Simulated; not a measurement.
Theory: DFT PBE, scalar-relativistic, plane waves, PAW. All cells share a 420 eV cutoff and Γ-centred k meshes spaced at most about 0.3 Å⁻¹ (2π included). No spin polarisation.

Temperature and zero-point effects are left out.

Task: Which of these relaxed structures of HfMg2O4 is the lowest in energy?
A.

```
CELL_PARAMETERS angstrom
5.20124 0.00000 0.00000
0.00000 10.03125 0.00000
0.00000 0.00000 3.12356
ATOMIC_POSITIONS crystal
Mg 0.01416 0.28810 0.50000
Mg 0.98584 0.71190 0.50000
Mg 0.48584 0.78810 0.50000
Mg 0.51416 0.21190 0.50000
Hf 0.50000 0.50000 0.00000
Hf 0.00000 0.00000 0.00000
O 0.73056 0.67304 0.00000
O 0.26944 0.32696 0.00000
O 0.29431 0.58942 0.50000
O 0.70569 0.41058 0.50000
O 0.23056 0.82696 0.00000
O 0.76944 0.17304 0.00000
O 0.79431 0.91058 0.50000
O 0.20569 0.08942 0.50000
```

B.

```
CELL_PARAMETERS angstrom
-3.05097 3.15682 4.37522
3.05097 -3.15682 4.37522
3.05097 3.15682 -4.37522
ATOMIC_POSITIONS crystal
Mg 0.61450 0.86450 0.75000
Mg 0.38550 0.13550 0.25000
Mg 0.00000 0.50000 0.00000
Mg 0.00000 0.00000 0.50000
Hf 0.50000 0.50000 0.00000
Hf 0.00000 0.50000 0.50000
O 0.75296 0.73392 0.48096
O 0.75296 0.27199 0.01904
O 0.21937 0.73666 0.48272
O 0.75394 0.73666 0.01728
O 0.78063 0.26334 0.51728
O 0.24606 0.26334 0.98272
O 0.24704 0.72801 0.98096
O 0.24704 0.26608 0.51904
```

Result: B. The other, A, lies 37 meV/atom higher. Forms: B Imma; A Pbam. Counting O atoms around Hf and Mg (those within 1.25 times the shortest such distance or 1.15 times the sum of covalent radii; a slash parts the counts of unlike sites): B has Hf 6, Mg 4/6; A has Hf 6, Mg 6. Both come from invented guesses.

Spin–orbit coupling, which can matter for Hf, is left out. Cells relaxed within their symmetry can be saddle points. Some candidate types were left out of the draw beforehand, so a known form may be missing.
